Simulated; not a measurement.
Level of theory: DFT PBE, scalar-relativistic, plane waves, PAW. Cutoff 420 eV, Γ-centred meshes of about 0.25 Å⁻¹ or finer for metals and 0.3 Å⁻¹ for insulators (2π included), Gaussian smearing. Collinear spin where magnetic atoms keep a moment.

These are static total energies at zero pressure.

Compare these two cells of CrIn2N2, each relaxed at this level.

A. (ferromagnetic moments up to 2.0 μB)

Space group P-3m1 (No. 164). a = 3.097 Å, b = 3.097 Å, c = 9.001 Å, α = 90.00°, β = 90.00°, γ = 120.00°
```
atom  site  symmetry       x       y       z
  Cr    1a      -3m. 0.0000  0.0000  0.0000
  In    2d       3m. 0.6667  0.3333  0.3081
   N    2d       3m. 0.3333  0.6667  0.1163
```

B. (ferromagnetic moments up to 1.9 μB)

Space group I4/mmm (No. 139). a = 3.881 Å, b = 3.881 Å, c = 10.457 Å, α = 90.00°, β = 90.00°, γ = 90.00°
| atom | site | symmetry | x | y | z |
| --- | --- | --- | --- | --- | --- |
| Cr | 2a | 4/mmm | 0.0000 | 0.0000 | 0.0000 |
| In | 4e | 4mm | 0.0000 | 0.0000 | 0.3445 |
| N | 4c | mmm. | 0.0000 | 0.5000 | 0.0000 |

Question: Which form is favoured at zero pressure, and by what margin per atom?

Answer: A is lower, by 127 meV/atom. A has space group P-3m1 (No. 164), 15.0 Å³/atom and no gap on its mesh; B has space group I4/mmm (No. 139), 15.8 Å³/atom and no gap. Counting N atoms around Cr and In (those within 1.25 times the shortest such distance or 1.15 times the sum of covalent radii; the shortest distance is added where it is long for a bond), A has Cr 6, In 3 and B has Cr 4, In 4 from 2.5 Å. Even the lower one lies +0.18 eV/atom against the reference forms of the elements (uncorrected), so neither is stable at this level. Both come from trial cells of a structure search.

Weakly bound directions are ill-defined at this level, which has no dispersion term (P-3m1), and this can change margins and order among such cells. The magnetic state reached may not be the lowest. Cells relaxed within their symmetry can be saddle points. Some types were kept out of the candidates beforehand, so the set may lack a known form.

Of two of the runs behind this (PBE cell relaxation; inputs of 5 atoms), the shorter took 6.5 min of wall time and the longer 12 min, on one thread of Intel Xeon at 2.5 GHz (Skylake/Cascade Lake). Launch command: `dft run input.yaml --threads 1 --pin off --max-ram 2560MiB --backend cpu --events-out ev --progress --plain --runs-dir out`. The hosts were shared, and the program was a development build.
